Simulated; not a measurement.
# Calculated with an electronic-structure code: Mg2Cu2SbAs, settings compared

The command:

```bash
dft run input.yaml --threads 1 --pin off --max-ram 2560MiB --backend cpu --events-out ev --progress --plain --runs-dir out
```

The input file (plane waves):

```yaml
crystal:
  lattice:
    - [-6.010489, 2.961259, 2.934947]
    - [3.063849, 0.010091, 3.042066]
    - [3.043763, 3.008121, 0.030176]
  atoms:
    - { symbol: Sb, position: [0.950551, 0.975826, 0.986685] }
    - { symbol: As, position: [0.512702, 0.499442, 0.549433] }
    - { symbol: Mg, position: [0.256727, 0.797155, 0.723502] }
    - { symbol: Mg, position: [0.771065, 0.204647, 0.289014] }
    - { symbol: Cu, position: [0.141513, 0.371652, 0.362676] }
    - { symbol: Cu, position: [0.625885, 0.867605, 0.832175] }
kpoints:
  mp_grid: { grid: [3, 5, 5], shift: [0.5, 0.0, 0.5] }
magnetization:
  spin_polarized: true
scf:
  occupations: { method: fermi_dirac }
hamiltonian:
  pseudopotentials: { kind: paw }
  xc: lda
basis:
  ecutwfc: 420
output:
  forces: true
  stress: true
  eigenvalues: true
```

Origin of the cell: a cell with a point defect, so it need not be a known compound.

The smearing width isn't typed, so it takes its default of 0.1 eV.

Output of this run (shortened):

```
Pseudopotentials: kind: paw
Pseudopotential: Sb, paw, valence charge 15, recommended cutoff 420 eV (normal), Sb.paw
Pseudopotential: As, paw, valence charge 15, recommended cutoff 420 eV (normal), As.paw
Pseudopotential: Mg, paw, valence charge 10, recommended cutoff 420 eV (normal), Mg.paw
Pseudopotential: Cu, paw, valence charge 19, recommended cutoff 420 eV (normal), Cu.paw
Functional definition: SPW92
  exchange = slater_x
  correlation = pw_c
Crystal: 6 atoms, lattice volume = 109.105 Å³
Basis set: ecut = 420 eV, 2135 PW (Γ)
Bands: 53, of which v1, the nominal top of the filled ones, is band 44 counted from 1 (43 counted from 0)
Symmetry: 1 space group operations
Space group: P1 (ITA 1), of the structure as read, at distance tolerance 4.8e-5 Å
k-points: 38 of 75 (time reversal used)
[… 12 lines left out …]
Initial density: superposition of atomic densities (chi_scale 0.1, normalization cell, long waves kept (reshape's long-wave potential 0.05 eV rms))
Functional: x = slater, c = lda
SCF iter   1: F=—  HF=-28027.683045 eV  Δρ=8.73e-2  dr2=2.33e1  dr2_m=0.00e0  M=0.000 μB ∫|m|=0.000 μB  defer=9
SCF iter   2: F=—  HF=-28025.578782 eV  Δρ=2.16e-2  dr2=1.24e0  dr2_m=0.00e0  M=0.000 μB ∫|m|=0.000 μB  defer=44
SCF iter   3: F=—  HF=-28022.623206 eV  Δρ=3.27e-2  dr2=1.52e0  dr2_m=4.09e-1  M=2.481 μB ∫|m|=2.490 μB  defer=59
SCF iter   4: F=—  HF=-28024.729796 eV  Δρ=2.79e-2  dr2=8.94e-1  dr2_m=3.65e-1  M=0.169 μB ∫|m|=0.192 μB  defer=98
SCF iter   5: F=—  HF=-28024.674893 eV  Δρ=2.01e-2  dr2=5.36e-1  dr2_m=2.00e-1  M=0.120 μB ∫|m|=0.141 μB  defer=123
[… 10 lines left out …]
SCF iter  16: F=—  HF=-28024.611333 eV  Δρ=4.97e-6  dr2=1.85e-7  dr2_m=0.00e0  M=0.000 μB ∫|m|=0.000 μB  defer=57
SCF iter  17: F=-28024.611333 eV  HF=-28024.611333 eV  Δρ=4.39e-6  dr2=7.80e-8  dr2_m=0.00e0  M=0.000 μB ∫|m|=0.000 μB
SCF iter  18: F=-28024.611332 eV  HF=-28024.611333 eV  Δρ=4.56e-6  dr2=6.35e-8  dr2_m=0.00e0  M=0.000 μB ∫|m|=0.000 μB
SCF iter  19: F=-28024.611330 eV  HF=-28024.611333 eV  Δρ=2.57e-5  dr2=2.21e-6  dr2_m=0.00e0  M=0.000 μB ∫|m|=0.000 μB  κ⁻¹=1.0e0(r=1)
SCF iter  20: F=-28024.611333 eV  HF=-28024.611333 eV  Δρ=1.29e-6  dr2=2.86e-8  dr2_m=0.00e0  M=0.000 μB ∫|m|=0.000 μB
SCF 1 converged in 20 iterations: F = -28024.611333 eV  dr2 = 2.86e-8
SCF converged after 20 iterations
an eigenvalue changed by more than its tolerance at an iteration that met the thresholds in force, so the SCF went on 2 times, its first undamped step at iteration 18: the last check found none over its tolerance
Magnetization: 0.0000 μB (44.0000 up, 44.0000 down)
Absolute magnetization: 0.0000 μB (∫|ρ↑−ρ↓|)
Spin contamination: 0.0000 ħ² per cell (⟨S²⟩ above its minimum at these occupations)
Per-site moments (μB) at R_I (Å): [(0.0, 0.923701), (0.0, 0.946054), (0.0, 0.994217), (0.0, 0.987446), (0.0, 0.994217), (0.0, 0.923701)]
Free energy (F): -28024.611333 eV
Harris-Foulkes:  -28024.611333 eV  (|F-HF|=2.78e-8)
Internal energy: -28024.583498 eV  (E = F + TS)
E sigma→0 (E₀):  -28024.597415 eV
Entropy (-TS):   -0.027834 eV (-4.639 meV/atom)
Fermi energy:    10.997472 eV
--- Per-component energies (eV) ---
  E_band       = -1959.722663
  E_kinetic    = 1073.828877
  E_local      = -16823.347444  (includes V_loc(G=0)·N_el)
  E_nonlocal   = 686.834026
  E_hartree    = 7414.439496
  E_xc         = -456.220004
  E_vxc        = -487.699649  (∫ρ·V_xc dr)
  E_paw        = -9913.971294  (= ΣΔE_a)
  E_vpaw       = -1238.226590  (= ΣTr[D̂ρ^β])
  E_aug_tail   = 0.000441  (compensation charges beyond the density's cutoff)
  E_ewald      = -10009.981929
  E_core_change = 3.834332  (= ΣΔE_core)
  E_smearing   = -0.027834  (= −TS)
[… 4 lines left out …]
  atom   2  As    -0.237499    -1.371856    -1.035014
  atom   3  Mg    -0.335290     0.333053    -0.585658
  atom   4  Mg     0.372193    -1.662197     0.128277
  atom   5  Cu     0.620192    -0.219471     0.445297
  atom   6  Cu     2.459699    -0.550635    -1.572361
  max |Σ_I F_I| component: 2.48e-5 eV/Å
--- Stress (GPa, compression-positive) ---
        2.807028      -1.987984      -4.039190
       -1.987985       4.822107       2.083074
       -4.039190       2.083074       2.163420
  P = ⅓ Tr σ = 3.2642 GPa (32.642 kbar)
```

The same input was run again with these changes:

1. `hamiltonian.xc` lda → pbe
2. `scf.occupations.method` fermi_dirac → tetrahedron_uncorrected
3. `basis.ecutwfc` 420 → "200 eV"
4. `scf.occupations.method` fermi_dirac → methfessel_paxton; `scf.occupations.width` default → 0.005; `scf.eigensolver.kind` default → davidson; `basis.precision` default → f64; `basis.ecutwfc` 420 → "350 eV"

```csv
run,end,SCF iterations,P (GPa),max force component (eV/Å),moment (μB),ΔE(σ→0) (meV/atom)
base,converged,20,3.26,3.471,0.00,0
1,converged,18,9.48,3.772,0.00,–
2,converged,17,3.20,3.498,0.00,2.69
3,converged,16,4.52,4.110,0.00,8188.82
4,converged,16,3.22,3.478,0.00,8.37
```

Energies are compared only where functional, datasets, charge and starting cell are the same.

Not properties of the system: run 3 (too coarse or loose: `basis.ecutwfc` = "200 eV"), run 4 (too coarse or loose: `basis.ecutwfc` = "350 eV").

Caveats of the base run: no moments, though an odd count or open d shells may carry them; no spin-orbit coupling, though heavy elements are present; spin is on but no moment was typed; the k mesh is coarse if the cell is a metal.

Run 3: the cutoff lies below the datasets' advice.
Run 4: the cutoff lies below the datasets' advice.

The base run took 72 s on 1 thread of Arm Neoverse V1, on a shared host, peak memory 0.56 GiB, from the program's own first density.
